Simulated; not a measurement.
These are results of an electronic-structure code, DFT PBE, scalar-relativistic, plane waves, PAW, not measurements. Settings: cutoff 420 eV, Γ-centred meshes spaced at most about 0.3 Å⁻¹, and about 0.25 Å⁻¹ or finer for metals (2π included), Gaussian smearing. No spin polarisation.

These are static total energies at zero pressure.

Two relaxed structures of Si2BiTe2:

A.

```
Si Bi Te
1.0
    -3.02867    3.02867    4.17805
     3.02867   -3.02867    4.17805
     3.02867    3.02867   -4.17805
Si Bi Te
2 1 2
Direct
  0.13527 0.13527 0.00000
  0.86473 0.86473 0.00000
  0.50000 0.50000 0.00000
  0.50000 0.00000 0.50000
  0.00000 0.50000 0.50000
```

B.

```
Si Bi Te
1.0
     5.28176    0.00000    0.00000
    -2.64088    4.57414    0.00000
     0.00000    0.00000    5.63578
Si Bi Te
2 1 2
Direct
  0.33333 0.66667 0.00000
  0.66667 0.33333 0.00000
  0.00000 0.00000 0.00000
  0.33333 0.66667 0.50000
  0.66667 0.33333 0.50000
```

Question: Which form is favoured at zero pressure, and by what margin per atom?

Answer: A is lower, by 18 meV/atom. A has space group I4/mmm (No. 139), 30.7 Å³/atom and no gap on its mesh; B has space group P6/mmm (No. 191), 27.2 Å³/atom and no gap. The shortest distance is 2.26 Å (Si–Si) in A and 2.82 Å (Si–Te) in B. A holds Si–Si pairs (shortest 2.26 Å); in B the shortest Si–Si distance is 3.05 Å. The lower one is the more open, so pressure narrows the difference. Even the lower one lies +0.47 eV/atom against the reference forms of the elements (uncorrected), so neither is stable at this level. In A, Si has 1 Si at 2.26 Å, 1 Bi at 3.05 Å and 4 Te at 3.23 Å; around Bi lie 4 Te at 3.03 Å and 2 Si at 3.05 Å; Te is surrounded by 2 Bi at 3.03 Å and 4 Si at 3.23 Å. In B, Si is surrounded by 2 Te at 2.82 Å, 3 Si at 3.05 Å and 3 Bi at 3.05 Å; Bi is surrounded by 6 Si at 3.05 Å; around Te lie 2 Si at 2.82 Å and 3 Te at 3.05 Å. Both come from invented guesses. The lowest form computed isn't among them: it has space group P-3m1 (No. 164), 29.2 Å³/atom and lies 0.36 eV/atom below the best shown.

The k mesh leaves some 4 meV/atom of noise in the energy of each metallic cell. Spin–orbit coupling, which can matter for Bi and Te, is left out. In I4/mmm, P6/mmm an odd number of electrons in the primitive cell allows no gap without spin; a larger cell or a magnetic state could open one. Cells relaxed within their symmetry can be saddle points. Some structure types and database cells were kept out of the candidates from the start, so a known form may be missing.
